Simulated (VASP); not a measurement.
Input of a VASP 6.6.1 run:

INCAR

```
PREC = Accurate ; ENCUT = 520
EDIFF = 1E-7 ; ISMEAR = 0
SIGMA = 0.03 ; LREAL = F
LASPH = T ; NELM = 120
ALGO = Normal ; ISIF = 2
LWAVE = F ; LCHARG = F
LDIPOL = T ; IDIPOL = 3
DIPOL = 0.5 0.5 0.500 ; IBRION = 2
NSW = 90 ; EDIFFG = -0.01
KPAR = 4
```

Contents of KPOINTS:

```
regular mesh
0
Gamma
  8 8 1
```

Contents of POSCAR:

```
NaF
1.0
    3.1797460600      0.0000000000      0.0000000000
    0.0000000000      3.1797460600      0.0000000000
    0.0000000000      0.0000000000     25.2421000000
Na F
6 6
Direct
    0.0000000000      0.0000000000      0.2773144900
    0.5000000000      0.5000000000      0.3663886900
    0.0000000000      0.0000000000      0.4554629000
    0.5000000000      0.5000000000      0.5445371000
    0.0000000000      0.0000000000      0.6336113100
    0.5000000000      0.5000000000      0.7226855100
    0.5000000000      0.5000000000      0.2773144900
    0.0000000000      0.0000000000      0.3663886900
    0.5000000000      0.5000000000      0.4554629000
    0.0000000000      0.0000000000      0.5445371000
    0.5000000000      0.5000000000      0.6336113100
    1.0000000000      1.0000000000      0.7226855100
```

Potentials or basis: VASP PAW LDA potentials, release 64 (Na_pv, F).

Launch:

```bash
$ cat potpaw_LDA.64/Na_pv/POTCAR potpaw_LDA.64/F/POTCAR > POTCAR
$ mpirun -np 4 vasp_std > vasp.out
```

(1) Predict the band gap on the k mesh.

(2) Estimate the energy gained by relaxing.

Results:

(1) 6.00 eV, direct.

(2) 0.1 meV/atom.

Cost: the LDA relaxation behind this (12 atoms in its input) took 3.4 min of wall time on 4 MPI ranks of AMD EPYC 9R45 (Zen 5). The host was shared with other jobs, which can slow a run.
